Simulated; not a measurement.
## TiSe4: reading a single point

```
Ti Se
1.0
     3.31836   -0.03064   -0.02380
    -1.68572    2.85466    0.00911
    -0.09499   -0.01284   13.00659
Ti Se
1 4
Direct
  0.29151 0.64272 0.24728
  0.42507 0.74555 0.63527
  0.71127 0.39727 0.14026
  0.31711 0.70233 0.86147
  0.70656 0.28086 0.38531
```

The numbers come from plane-wave PAW DFT: PBE, with U_eff = 6.89 eV on Ti d (all-electron-ortho-atomic projectors), spin-orbit coupling, 420 eV, 6×6×2 (shifted by 0.5, 0.5, 0 steps) k points, fermi-dirac occupations (width 0.1441 eV). Nothing was relaxed.

Magnetic state (reached from a saved solution, and it need not be the lowest): Ti1 along (-0.83, 0.55, 0.06).

(1) What happens at the Fermi level?

(2) What does the stress say?

(3) Where is the largest force?

(4) Give the spin moments.

Origin: a cell with a point defect, so it need not be a known compound. Caveats: the k mesh is coarse if the cell is a metal; atoms or cell far from equilibrium; the SCF threshold is loose for a stress.

Results:

(1) It is a metal, with about 3.5 states/eV a cell as the mean within 0.25 eV of the Fermi level, mostly Se p (90 %).

(2) The pressure is 9.6 GPa (compression positive), so with the atoms held at these fractions the cell would first expand; the forces are large, so a full relaxation may end otherwise. The principal stresses 3.5, 7.5, 17.8 GPa differ, so its shape would change too.

(3) The largest is on Se3: 6.58 eV/Å, components (-2.56, -2.00, -5.72). It makes 158° with the line to a nearest neighbour, Ti1 at 2.15 Å, pointing away from it.

(4) Ti1 0.80 μB of spin moment in small spheres round the atoms, which read low; net size 0.84 μB a cell.

The run behind this (5 atoms in its input) took 6.4 min of wall time on 2 threads (processor not recorded). The program was a development build.
